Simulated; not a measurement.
Ga₂SeS₃: competing structures

Theory: DFT PBE, scalar-relativistic, plane waves, PAW. All cells share a 420 eV cutoff and Γ-centred k meshes spaced at most about 0.3 Å⁻¹ (about 0.25 or finer for metals, 2π included). No spin polarisation.

Formation energies are uncorrected and refer to the elements' standard structures at the same level.

All energies are static (0 K, no zero-point motion). Larger cells and other orderings weren't all tried, so the list isn't exhaustive. The reference forms of S and Se are held partly by dispersion forces, which this level lacks.

Invented guesses were relaxed alike, and ends that match in structure were merged. ΔE counts from the first row. Coordination counts S atoms around Ga and Se (those within 1.25 times the shortest such distance or 1.15 times the sum of covalent radii; a plus sign parts nearer from farther groups; the shortest distance is added where it is long for a bond). The ends were matched against large subsets of the Crystallography Open Database and the Materials Project, so a missing match doesn't prove that a structure is unreported.

| # | reached from | type and space group | atoms | Å³/atom | coordination | ΔE (meV/atom) | gap on mesh (eV) | in databases |
| --- | --- | --- | --- | --- | --- | --- | --- | --- |
| 1 | Y2AlCo3 type (R-3m) | R-3m (No. 166) | 6 | 21.3 | Ga 3, Se 6 | 0 | 0.00 | no match |
| 2 | random cell | P4/mmm (No. 123) | 6 | 28.3 | Ga 4 from 2.8 Å, Se 8+8 from 4.5 Å | 50 | 0.00 | no match |
| 3 | CeAl2Pt3 type (P6/mmm) | P6/mmm (No. 191) | 6 | 20.2 | Ga 6, Se 12 from 3.7 Å | 146 | 0.00 | no match |
| 4 | Mg3HgAu2 type (P4/mmm) | P4/mmm (No. 123) | 6 | 17.5 | Ga 8 from 2.7 Å, Se 8 from 2.9 Å | 240 | 0.00 | no match |
| 5 | La2CuSi3 type (P-6m2) | P-6m2 (No. 187) | 6 | 20.8 | Ga 9 from 3.0 Å, Se 3 | 324 | 0.00 | no match |
| 6 | random cell | P6/mmm (No. 191) | 6 | 33.9 | Ga 3 from 2.9 Å, Se 2 | 441 | 0.00 | no match |

The lowest: Space group R-3m (No. 166), trigonal, a = 6.964 Å, c = 9.115 Å. Around Ga lie 3 S at 2.61 Å, 1 Ga at 2.76 Å and 1 Se at 3.18 Å; Se has 6 S at 2.52 Å and 2 Ga at 3.18 Å; S has 2 Se at 2.52 Å and 2 Ga at 2.61 Å. Its energy over the elements is +0.04 eV/atom. The separate elements lie lower, so it is unstable against them. An observed structure of this formula, if there is one, may be missing.

```
Ga Se S
1.0
     3.48215    2.01042    3.03836
    -3.48215    2.01042    3.03836
     0.00000   -4.02084    3.03836
Ga Se S
2 1 3
Direct
  0.65145 0.65145 0.65145
  0.34855 0.34855 0.34855
  0.00000 0.00000 0.00000
  0.00000 0.50000 0.00000
  0.50000 0.00000 0.00000
  0.00000 0.00000 0.50000
```

The second: Space group P4/mmm (No. 123), tetragonal, a = 4.726 Å, c = 7.610 Å. Around Ga lie 1 Se at 2.36 Å, 4 S at 2.77 Å and 1 Ga at 2.90 Å; around Se lie 2 Ga at 2.36 Å; S on a site of symmetry mmm has 2 S at 2.36 Å and 4 Ga at 2.77 Å; S on a site of symmetry 4/mmm has 4 S at 2.36 Å. The shortest distance is 2.52 Å (Se–S) in the first and 2.36 Å (Ga–Se) in the second. The second holds S–S nets (shortest 2.36 Å); in the first the shortest S–S distance is 3.48 Å. Cells relaxed within their symmetry can be saddle points.

```cif
data_structure
_symmetry_space_group_name_H-M 'P4/mmm'
_symmetry_Int_Tables_number 123
_cell_length_a 4.7260
_cell_length_b 4.7260
_cell_length_c 7.6103
_cell_angle_alpha 90.000
_cell_angle_beta 90.000
_cell_angle_gamma 90.000
_cell_volume 169.98
loop_
_atom_site_label
_atom_site_type_symbol
_atom_site_symmetry_multiplicity
_atom_site_Wyckoff_symbol
_atom_site_fract_x
_atom_site_fract_y
_atom_site_fract_z
_atom_site_occupancy
Ga1 Ga 2 h 0.50000 0.50000 0.69043 1
Se1 Se 1 c 0.50000 0.50000 0.00000 1
S1 S 2 e 0.50000 0.00000 0.50000 1
S2 S 1 b 0.00000 0.00000 0.50000 1
```

Some candidate types were left out of the draw beforehand, so a known form may be missing.
